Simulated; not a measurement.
A relaxation of cell and atoms of AlGaP2, ordered on the zincblende lattice (P-4m2) with 8 atoms a cell with the program, at the level r2SCAN. It starts from the PBE minimum.

```yaml
crystal:
  lattice:
    - [3.897320364, 0.0, 0.0]
    - [0.0, 3.897320364, 0.0]
    - [0.0, 0.0, 10.9976236207]
  atoms:
    - { symbol: Al, position: [0.5, 0.0, 0.8749990202] }
    - { symbol: P, position: [0.5, 0.5, 0.0] }
    - { symbol: Al, position: [0.0, 0.5, 0.1250009798] }
    - { symbol: P, position: [0.0, 0.0, 0.2494872644] }
    - { symbol: Ga, position: [0.5, 0.0, 0.3750242962] }
    - { symbol: P, position: [0.5, 0.5, 0.5] }
    - { symbol: Ga, position: [0.0, 0.5, 0.6249757038] }
    - { symbol: P, position: [0.0, 0.0, 0.7505127356] }
kpoints:
  mp_grid: { grid: [6, 6, 2] }
hamiltonian:
  xc: r2scan
scf:
  occupations: { method: fermi_dirac, width: 0.02 }
relax:
  f_tol: 0.005
  cell: {}
```

The trajectory has 5 recorded frames, each with positions in Å and forces in eV/Å. The last, and any step after a large change of cell, is solved on a basis re-selected at its cell; pressure is positive in compression.

Step 1: energy 0.0 meV/atom from step 1, largest force component 0.073 eV/Å, pressure -1.92 GPa
```xyz
8
Lattice="3.8973 0.0000 0.0000 0.0000 3.8973 0.0000 0.0000 0.0000 10.9976" Properties=species:S:1:pos:R:3:forces:R:3 pbc="T T T"
Al    1.9487    0.0000    9.6229    0.0000    0.0000   -0.0123
P     1.9487    1.9487    0.0000    0.0000    0.0000    0.0000
Al    0.0000    1.9487    1.3747    0.0000    0.0000    0.0123
P     0.0000    0.0000    2.7438    0.0000    0.0000    0.0728
Ga    1.9487    0.0000    4.1244    0.0000    0.0000    0.0127
P     1.9487    1.9487    5.4988    0.0000    0.0000    0.0000
Ga    0.0000    1.9487    6.8732    0.0000    0.0000   -0.0127
P     0.0000    0.0000    8.2539    0.0000    0.0000   -0.0728
```

Question: Estimate where the relaxation ends.

Answer:
Step 2: energy -3.0 meV/atom from step 1, largest force component 0.010 eV/Å, pressure -0.36 GPa
```xyz
8
Lattice="3.8729 0.0000 0.0000 0.0000 3.8729 0.0000 0.0000 0.0000 10.9315" Properties=species:S:1:pos:R:3:forces:R:3 pbc="T T T"
Al    1.9365    0.0000    9.5588    0.0000    0.0000    0.0104
P     1.9365    1.9365    0.0000    0.0000    0.0000    0.0000
Al    0.0000    1.9365    1.3726    0.0000    0.0000   -0.0104
P     0.0000    0.0000    2.7383    0.0000    0.0000    0.0101
Ga    1.9365    0.0000    4.1058    0.0000    0.0000   -0.0059
P     1.9365    1.9365    5.4657    0.0000    0.0000    0.0000
Ga    0.0000    1.9365    6.8257    0.0000    0.0000    0.0059
P     0.0000    0.0000    8.1932    0.0000    0.0000   -0.0101
```

Step 3: energy -3.1 meV/atom from step 1, largest force component 0.006 eV/Å, pressure +0.02 GPa
```xyz
8
Lattice="3.8667 0.0000 0.0000 0.0000 3.8667 0.0000 0.0000 0.0000 10.9191" Properties=species:S:1:pos:R:3:forces:R:3 pbc="T T T"
Al    1.9334    0.0000    9.5491    0.0000    0.0000   -0.0060
P     1.9334    1.9334    0.0000    0.0000    0.0000    0.0000
Al    0.0000    1.9334    1.3700    0.0000    0.0000    0.0060
P     0.0000    0.0000    2.7351    0.0000    0.0000    0.0022
Ga    1.9334    0.0000    4.1005    0.0000    0.0000    0.0019
P     1.9334    1.9334    5.4595    0.0000    0.0000    0.0000
Ga    0.0000    1.9334    6.8186    0.0000    0.0000   -0.0019
P     0.0000    0.0000    8.1839    0.0000    0.0000   -0.0022
```

Step 4: energy -3.1 meV/atom from step 1, largest force component 0.002 eV/Å, pressure 0.00 GPa
```xyz
8
Lattice="3.8673 0.0000 0.0000 0.0000 3.8673 0.0000 0.0000 0.0000 10.9182" Properties=species:S:1:pos:R:3:forces:R:3 pbc="T T T"
Al    1.9337    0.0000    9.5475    0.0000    0.0000    0.0015
P     1.9337    1.9337    0.0000    0.0000    0.0000    0.0000
Al    0.0000    1.9337    1.3707    0.0000    0.0000   -0.0015
P     0.0000    0.0000    2.7358    0.0000    0.0000   -0.0009
Ga    1.9337    0.0000    4.1007    0.0000    0.0000   -0.0003
P     1.9337    1.9337    5.4591    0.0000    0.0000    0.0000
Ga    0.0000    1.9337    6.8175    0.0000    0.0000    0.0003
P     0.0000    0.0000    8.1824    0.0000    0.0000    0.0009
```

Step 5: energy -3.0 meV/atom from step 1, largest force component 0.002 eV/Å, pressure 0.00 GPa
```xyz
8
Lattice="3.8673 0.0000 0.0000 0.0000 3.8673 0.0000 0.0000 0.0000 10.9182" Properties=species:S:1:pos:R:3:forces:R:3 pbc="T T T"
Al    1.9337    0.0000    9.5475    0.0000    0.0000    0.0015
P     1.9337    1.9337    0.0000    0.0000    0.0000    0.0000
Al    0.0000    1.9337    1.3707    0.0000    0.0000   -0.0015
P     0.0000    0.0000    2.7358    0.0000    0.0000   -0.0009
Ga    1.9337    0.0000    4.1007    0.0000    0.0000   -0.0003
P     1.9337    1.9337    5.4591    0.0000    0.0000    0.0000
Ga    0.0000    1.9337    6.8175    0.0000    0.0000    0.0003
P     0.0000    0.0000    8.1824    0.0000    0.0000    0.0009
```

In 4 steps the volume changed by -2.2 %; between the first SCF and the last, each on a basis chosen for its cell, the energy fell by 3.0 meV an atom. At the end: the symmetry is P-4m2 (No. 115, tetragonal); conventional cell a = 3.867 Å, c = 10.918 Å, 20.41 Å³ an atom. Al has 4 P at 2.37 Å; P has 4 Al at 2.37 Å; P has 2 Ga at 2.37 Å and 2 Al at 2.37 Å; Ga has 4 P at 2.36–2.37 Å; P has 4 Ga at 2.36 Å.

Run as `dft run input.yaml --threads 2 --pin off --max-ram 29491MiB --backend cpu --events-out ev --progress --plain --runs-dir out`. It took 31 s on 2 threads of AMD EPYC 7R13 Processor (Zen 3) (shared host), load about 0.8 per core; peak host memory 0.84 GiB.

All values are calculated for a non-magnetic cell, which may be hypothetical.
